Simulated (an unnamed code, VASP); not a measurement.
Given: the input of a run of the unnamed code on ZrS2.

input.yaml

```yaml
crystal:
  lattice:
    - [4.104384, 0.0, 0.0]
    - [-2.052192, 3.70261, 0.0]
    - [0.0, 0.0, 3.609]
  atoms:
    - { symbol: Zr, position: [0.66667, 0.33333, 0.5] }
    - { symbol: S, position: [0.0, 0.0, 0.5] }
    - { symbol: S, position: [0.33333, 0.66667, 0.0] }
hamiltonian:
  xc: pbe
  pseudopotentials: { kind: paw }
kpoints:
  mp_grid: { grid: [7, 7, 7] }
scf:
  occupations: { method: fermi_dirac, width: 0.05 }
output:
  forces: true
  stress: true
  eigenvalues: true
```

Potentials or basis: unnamed-code PAW.

The run is started by

```console
$ dft run input.yaml --threads 2 --pin off --max-ram 5632MiB --backend cpu --events-out ev --progress --plain --runs-dir out
```

Task: Translate it to VASP 6.6.1. Potentials there: VASP PAW PBE potentials, release 64 (Zr_sv, S).

Result: As run (the cutoff follows the program's own potentials):

File INCAR:

```
ALGO = Normal
EDIFF = 1E-7
ENCUT = 520
GGA = PE
ISIF = 2
ISMEAR = -1
LASPH = T
LCHARG = F
LREAL = F
LWAVE = F
NELM = 60
PREC = Accurate
SIGMA = 0.05
```

KPOINTS

```
k-points
0
Gamma
  7 7 7
```

Contents of POSCAR:

```
ZrS2
1.0
    4.1043840000      0.0000000000      0.0000000000
   -2.0521920000      3.7026100000      0.0000000000
    0.0000000000      0.0000000000      3.6090000000
Zr S
1 2
Direct
    0.6666700000      0.3333300000      0.5000000000
    0.0000000000      0.0000000000      0.5000000000
    0.3333300000      0.6666700000      0.0000000000
```

Potentials or basis: VASP PAW PBE potentials, release 64 (Zr_sv, S).

Run with:

```bash
$ cat potpaw_PBE.64/Zr_sv/POTCAR potpaw_PBE.64/S/POTCAR > POTCAR
$ mpirun -np 1 vasp_std > vasp.out
```

Both were run:

|  | VASP | unnamed code | unnamed code less VASP |
| --- | --- | --- | --- |
| gap on the k mesh at the Fermi level (eV) | 0.19 | 0.19 | -0.001 |
| least direct gap on the mesh (eV) | 0.20 | 0.20 | 0.000 |
| pressure (GPa) | 6.2 | 6.2 | +0.05 |
| largest component of the traceless stress (GPa) | 5.01 | 5.02 | +0.007 |
| rms of the force components (eV/Å) | 0.308 | 0.308 | -0.0003 |

Atom by atom the forces differ by 0.000 eV/Å (rms over components).

Caveats: an odd mesh through Γ misses points on the zone boundary, where band edges often lie (VASP); odd divisions of the mesh miss points on the zone boundary, where band edges often lie, so the gap on the mesh can be too wide (unnamed code).

Cost of the runs:

|  | unnamed code | VASP |
| --- | --- | --- |
| wall time | 2.3 s | not given |
| run on | 2 threads | 1 core |
| processor | Arm Neoverse V2 | Intel Xeon Platinum 8375C (Ice Lake) |
| launch command | `dft run input.yaml --threads 2 --pin off --max-ram 5632MiB --backend cpu --events-out ev --progress --plain --runs-dir out` | `mpirun -np 1 vasp_std > vasp.out` |

Each run was timed once on a shared host, so it is rough. A run may also have computed things that aren't shown. The unnamed code was a development build. These times show the scale of the cost.
